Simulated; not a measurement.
C₃N₄ on the sites of β-Si3N4 (relaxed group P6_3/m) at its r2SCAN geometry, run in a PAW code at 2 levels of theory. No spin polarisation and no zero-point or thermal motion; the cell was built from a prototype and may be hypothetical.

The r2SCAN input:
```yaml
crystal:
  lattice:
    - [6.4152791918, 0.0, 0.0]
    - [-3.2076395959, 5.5557947525, 0.0]
    - [0.0, 0.0, 2.4113304554]
  atoms:
    - { symbol: C, position: [0.226776432, 0.8215725187, 0.75] }
    - { symbol: C, position: [0.4052039133, 0.226776432, 0.25] }
    - { symbol: C, position: [0.8215725187, 0.5947960867, 0.25] }
    - { symbol: C, position: [0.1784274813, 0.4052039133, 0.75] }
    - { symbol: C, position: [0.5947960867, 0.773223568, 0.75] }
    - { symbol: C, position: [0.773223568, 0.1784274813, 0.25] }
    - { symbol: "N", position: [0.3333333333, 0.6666666667, 0.75] }
    - { symbol: "N", position: [0.6666666667, 0.3333333333, 0.25] }
    - { symbol: "N", position: [0.9666060427, 0.6700003506, 0.75] }
    - { symbol: "N", position: [0.2966056921, 0.9666060427, 0.25] }
    - { symbol: "N", position: [0.6700003506, 0.7033943079, 0.25] }
    - { symbol: "N", position: [0.3299996494, 0.2966056921, 0.75] }
    - { symbol: "N", position: [0.0333939573, 0.3299996494, 0.25] }
    - { symbol: "N", position: [0.7033943079, 0.0333939573, 0.75] }
kpoints:
  mp_grid: { grid: [6, 6, 10] }
  band_path:
    path:
      - [0.0, 0.0, 0.0]
      - [0.5, 0.0, 0.0]
      - [0.3333333333, 0.3333333333, 0.0]
      - [0.0, 0.0, 0.5]
      - [0.5, 0.0, 0.5]
      - [0.3333333333, 0.3333333333, 0.5]
      - [0.333333, 0.333333, 0.260417]
    npoints: 1
hamiltonian:
  xc: r2scan
scf:
  occupations: { method: fixed }
  n_extra_bands: 7
output:
  forces: true
  stress: true
  eigenvalues: true
  write_density: true
  write_potential: true
  elf: true
  volumetric_format: npy
```

Main results, then, where recorded, the levels near the gap in eV from the Fermi energy (columns number the bands from 0), one row a point of the path (Γ, M, K, A, L, H, H–K (0.48)):
```
Crystal: 14 atoms, lattice volume = 85.945 Å³
Symmetry: 12 space group operations
Space group: P63/m (ITA 176)
```
```
Basis set: ecut = 500 eV, 2211 PW (Γ)
k-points: 48 of 360
SCF 1 converged in 6 iterations: F = -4581.243546 eV  dr2 = 6.93e-8
Free energy (F): -4581.243546 eV
Fermi energy:    12.613673 eV
--- Forces (eV/Å), atoms counted from 1 ---
  atom   1  C       0.00108    -0.00383      0.00000
  atom   2  C       0.00386    -0.00098      0.00000
  atom   3  C     -0.00277    -0.00285      0.00000
  atom   4  C       0.00277      0.00285      0.00000
  atom   5  C     -0.00386      0.00098      0.00000
  atom   6  C     -0.00108      0.00383      0.00000
  atom   7  N       0.00000      0.00000      0.00000
  atom   8  N       0.00000      0.00000      0.00000
  atom   9  N       0.00105      0.00316      0.00000
  atom  10  N     -0.00222      0.00249      0.00000
  atom  11  N       0.00327      0.00067      0.00000
  atom  12  N     -0.00327    -0.00067      0.00000
  atom  13  N     -0.00105    -0.00316      0.00000
  atom  14  N       0.00222    -0.00249      0.00000
--- Stress (GPa, compression-positive) ---
        0.006355       0.000001       0.000000
       -0.000001       0.006355       0.000000
        0.000000       0.000000       0.025852
  P = ⅓ Tr σ = 0.0129 GPa (0.129 kbar)
```
```tsv
band_28	band_29	band_30	band_31	band_32	band_33	band_34
-1.850	-1.022	-0.288	0.000	3.935	4.303	4.722
-2.234	-1.138	-0.137	-0.066	4.331	4.497	4.583
-1.662	-1.662	-0.092	-0.092	4.507	4.592	4.592
-3.068	-3.068	-2.709	-2.709	4.392	4.392	4.392
-2.854	-2.854	-2.113	-2.113	4.470	4.470	5.434
-2.684	-2.684	-2.188	-2.188	4.619	4.619	5.403
-2.933	-2.514	-1.593	-1.593	3.756	5.487	5.487
```

r2SCAN gives an indirect gap of 3.76 eV, from Γ to H–K (0.48 of the way from H); the least direct gap is 3.94 eV at Γ.

HSE06. Against the first input these blocks differ (the band path and keys that only write files left aside):
```yaml
kpoints:
  mp_grid: { grid: [6, 6, 6] }
hamiltonian:
  xc: hse06
```

```
Basis set: ecut = 420 eV, 1677 PW (Γ)
k-points: 32 of 216
SCF 1 stopped early in 5 iterations: F = -4569.714421 eV  dr2 = 1.65e-5
Exchange kernel: α = 0.2500, screened, ω = 0.2079 Å⁻¹, Wigner–Seitz truncation, v(0) = 1038.6629 eV·Å³, q-mesh 6×6×6
SCF 2 stopped early in 7 iterations: F = -4569.272852 eV  dr2 = 1.12e-6
hybrid outer 1: dexx = +3.135e-2 eV, tail = 9.49e-5 eV
SCF 3 converged in 5 iterations: F = -4569.273161 eV  dr2 = 1.93e-9
hybrid outer 2: dexx = +2.509e-6 eV, tail = 4.06e-8 eV, Δε = 2.58e-3 eV, ΔF = 4.35e-4 eV/Å
Free energy (F): -4569.273162 eV
Fermi energy:    11.924642 eV
--- Forces (eV/Å), atoms counted from 1 ---
  atom   1  C       0.00959    -0.00563      0.00000
  atom   2  C       0.00967      0.00549      0.00000
  atom   3  C     -0.00008    -0.01111      0.00000
  atom   4  C       0.00008      0.01111      0.00000
  atom   5  C     -0.00967    -0.00549      0.00000
  atom   6  C     -0.00959      0.00563      0.00000
  atom   7  N       0.00000      0.00000      0.00000
  atom   8  N       0.00000      0.00000      0.00000
  atom   9  N     -0.06150    -0.02473      0.00000
  atom  10  N     -0.00933    -0.06563      0.00000
  atom  11  N     -0.05217      0.04090      0.00000
  atom  12  N       0.05217    -0.04090      0.00000
  atom  13  N       0.06150      0.02473      0.00000
  atom  14  N       0.00933      0.06563      0.00000
--- Stress (GPa, compression-positive) ---
       -6.390487      -0.000001       0.000000
        0.000001      -6.390487       0.000000
        0.000000       0.000000      -6.053725
  P = ⅓ Tr σ = -6.2782 GPa (-62.782 kbar)
```
```tsv
band_28	band_29	band_30	band_31	band_32	band_33	band_34
-1.858	-1.071	-0.230	0.000	5.098	5.463	5.930
-2.272	-1.151	-0.109	-0.051	5.519	5.679	5.799
-1.686	-1.686	-0.072	-0.072	5.697	5.780	5.780
-3.216	-3.216	-2.827	-2.827	5.530	5.530	5.530
-2.983	-2.983	-2.208	-2.208	5.664	5.664	6.613
-2.797	-2.797	-2.287	-2.287	5.808	5.808	6.599
-3.051	-2.641	-1.657	-1.657	4.868	6.711	6.711
```

The HSE06 gap is indirect, 4.87 eV (Γ to H–K (0.48 of the way from H)), below the direct gap of 5.10 eV at Γ. The mean pressure at these positions is -6.3 GPa, compression counted positive. The stress of a hybrid is loosely converged here.

The hybrids run on coarser meshes, which limits their stresses and small splittings of levels.

Totals of different functionals can't be compared.

The meshes of the hybrids are coarse, so their gaps aren't converged to the digits shown.

Cost: 5 timed runs behind this (inputs of 14 atoms) needed 7 s to 2.1 min of wall time each (median 14 s), on one NVIDIA H100 GPU, with 2 threads of AMD EPYC 7R13 (Zen 3). For example: r2SCAN single point, 7 s; r2SCAN relaxation, 14 s; HSE06 single point, 2.1 min. The times give a sense of scale, and aren't a controlled comparison. The hosts were shared with other jobs. The program was a development build.
